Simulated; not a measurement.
Computed with DFT PBE, scalar-relativistic, plane waves, PAW. All cells share a 420 eV cutoff and Γ-centred k meshes spaced at most about 0.3 Å⁻¹ (about 0.25 or finer for metals, 2π included). No spin polarisation.

All energies are static (0 K, no zero-point motion).

Compare these two cells of GaSb3, each relaxed at this level.

A.

```xyz
4
Lattice="-3.0217 3.0217 3.0217 3.0217 -3.0217 3.0217 3.0217 3.0217 -3.0217" Properties=species:S:1:pos:R:3 pbc="T T T"
Ga    0.0000    0.0000    0.0000
Sb    3.0217    0.0000    0.0000
Sb    0.0000    3.0217    0.0000
Sb    0.0000    0.0000    3.0217
```

B.

```xyz
4
Lattice="3.0217 -3.1685 0.0000 3.0217 3.1685 0.0000 0.0000 0.0000 5.6444" Properties=species:S:1:pos:R:3 pbc="T T T"
Ga    3.0217    0.0000    0.0000
Sb    3.0217   -1.5870    2.8222
Sb    3.0217    1.5870    2.8222
Sb    0.0000    0.0000    0.0000
```

Task: Which would you expect to be lower, and how large is the difference?

Result: A is lower, by 45 meV/atom. A has space group Im-3m (No. 229), 27.6 Å³/atom and no gap on its mesh; B has space group Cmmm (No. 65), 27.0 Å³/atom and no gap. Counting Sb atoms around Ga (those within 1.25 times the shortest such distance or 1.15 times the sum of covalent radii), A has Ga 6 and B has Ga 8. A holds Sb–Sb bonds in all directions (shortest 3.02 Å); B holds Sb–Sb nets (shortest 3.02 Å). Even the lower one lies +0.07 eV/atom against the reference forms of the elements (uncorrected), so neither is stable at this level. Both come from invented guesses.

These runs have no spin–orbit coupling, which can matter for Sb. Cells relaxed within their symmetry can be saddle points.
